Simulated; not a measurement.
All numbers below come from DFT PBE, scalar-relativistic, plane waves, PAW. Settings: cutoff 420 eV, Γ-centred meshes spaced at most about 0.3 Å⁻¹, and about 0.25 Å⁻¹ or finer for metals (2π included), Gaussian smearing. No spin polarisation.

These are static total energies at zero pressure.

Compare these two cells of Sc3PN2, each relaxed at this level.

A.

```
Sc P N
1.0
     3.35437    0.00000    0.00000
     0.00000    3.35437    0.00000
     0.00000    0.00000    8.62469
Sc P N
3 1 2
Direct
  0.50000 0.50000 0.00000
  0.00000 0.50000 0.37968
  0.50000 0.00000 0.62032
  0.00000 0.00000 0.00000
  0.00000 0.50000 0.61844
  0.50000 0.00000 0.38156
```

B.

```
Sc P N
1.0
     5.86996    0.00000    0.00000
    -2.93498    5.08354    0.00000
     0.00000    0.00000    2.91578
Sc P N
3 1 2
Direct
  0.50000 0.50000 0.50000
  0.50000 0.00000 0.50000
  0.00000 0.50000 0.50000
  0.00000 0.00000 0.00000
  0.66667 0.33333 0.00000
  0.33333 0.66667 0.00000
```

Question: Which is lower in energy, and by how much?

Answer: A is lower, by 39 meV/atom. A has space group P-4m2 (No. 115), 16.2 Å³/atom and a gap of 0.04 eV on its mesh; B has space group P6/mmm (No. 191), 14.5 Å³/atom and no gap. Counting N or P atoms around Sc (for each partner element, those within 1.25 times its shortest distance or 1.15 times the sum of covalent radii, where it is the nearest in units of that sum or under 1.3; a plus sign parts groups by distance over the sum of covalent radii; a slash parts the counts of unlike sites), A has Sc 4/1+4 and B has Sc 4+4. The lower one is the more open, so pressure narrows the difference. In A, around Sc on a site of symmetry -4m2 lie 4 P at 2.37 Å; around P lie 4 Sc at 2.37 Å; N has 1 Sc at 2.06 Å and 4 Sc at 2.37 Å; 1 more site not described. In B, Sc has 4 N at 2.24 Å, 6 Sc at 2.92–2.93 Å and 4 P at 3.28 Å; P has 2 P at 2.92 Å and 12 Sc at 3.28 Å; N has 6 Sc at 2.24 Å. Both come from invented guesses. The lowest form computed isn't among them: it has space group Cmmm (No. 65), 15.9 Å³/atom and lies 139 meV/atom below the best shown.

Cells relaxed within their symmetry can be saddle points. Some structure types and database cells were kept out of the candidates from the start, so a known form may be missing.
